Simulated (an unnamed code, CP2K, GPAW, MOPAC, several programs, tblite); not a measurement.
# What each method gives for Ag2IBr (ordering on rocksalt)

An ordered 4-atom cell of Ag2IBr on the rocksalt lattice (R-3m), relaxed with r2SCAN in the unnamed code, was computed with several methods. Space group R-3m (No. 166), trigonal; conventional cell a = 4.234 Å, c = 20.461 Å, 26.47 Å³ an atom. Br is surrounded by 6 Ag at 2.94 Å; I is surrounded by 6 Ag at 3.02 Å; Ag is surrounded by 3 Br at 2.94 Å and 3 I at 3.02 Å. The calculation is spin-unpolarised, and the structure need not be a phase that has been made.

```
Br I Ag
1.0
     2.11698    1.22224    6.82047
    -2.11698    1.22224    6.82047
     0.00000   -2.44447    6.82047
Br I Ag
1 1 2
Cartesian
  2.1170 1.2222 6.8205
  0.0000 0.0000 10.2307
  0.0000 0.0000 5.1888
  0.0000 0.0000 15.2726
```

Gaps and times are for a single point on this cell; volume and bulk modulus come from each method's own relaxation or energy curve at fixed shape, which is too stiff where a cell has free coordinates or axes. Times are rough, from shared hosts (Arm Neoverse V2), and each method has its own mesh and cell size. A double dagger marks a value from a curve with shape and coordinates held. PM7 (MOPAC), GFN1-xTB (tblite), GFN2-xTB (tblite) treat a cluster of cells at its zone centre, which samples few k points: where these miss a band edge, the gap comes out too large for that reason alone. Gaps from k meshes are read at a limited set of points (mesh, symmetry points, PBE's band edges), so each method's own least gap may be somewhat smaller. xTB and the PM methods were fitted mostly to molecules, and can miss a solid's gap by electronvolts. Minimal bases can be far off for gaps. GLLB-SC's gap includes the derivative discontinuity. d marks a direct gap, i an indirect one (no mark: not told apart), a dash a value that wasn't computed or didn't pass its checks.

```csv
method,kind,gap (eV),own volume (Å³/atom),bulk modulus (GPa),atoms computed,processor time
light PBE (260 eV and a coarse mesh),light plane-wave,0.72 d,–,–,4,2.3 s
GFN1-xTB (tblite),tight binding,1.59,27.20‡,57‡,108,–
GFN2-xTB (tblite),tight binding,3.55,26.80‡,43‡,108,–
PBE,semilocal,0.68 d,27.10,37‡,4,16 s
PBE/single zeta (GPAW),small basis,0.45 d,–,–,4,–
PBE/SZV (CP2K),small basis,0.74 d,–,–,4,–
r2SCAN,semilocal,1.29 d,26.47,42‡,4,37 s
PBE/DZVP (CP2K),small basis,0.74 d,27.62‡,35‡,4,–
GLLB-SC (GPAW),model potential,1.58,–,–,4,–
PM7 (MOPAC),semi-empirical,5.05,–,–,108,–
```

Against r2SCAN (1.29 eV) and with closed or daggered gaps left aside, the nearest gap at the points sampled is that of GLLB-SC (GPAW) (+0.29 eV) and the farthest that of PM7 (MOPAC) (+3.76 eV). r2SCAN is only a yardstick of convenience: semilocal gaps usually lie below measured ones, which GLLB-SC and hybrids aim to mend.

Volumes against r2SCAN's: PBE +2.4 %.

Spin-orbit coupling is left out, which matters wherever the heavy atoms make up the band edges.
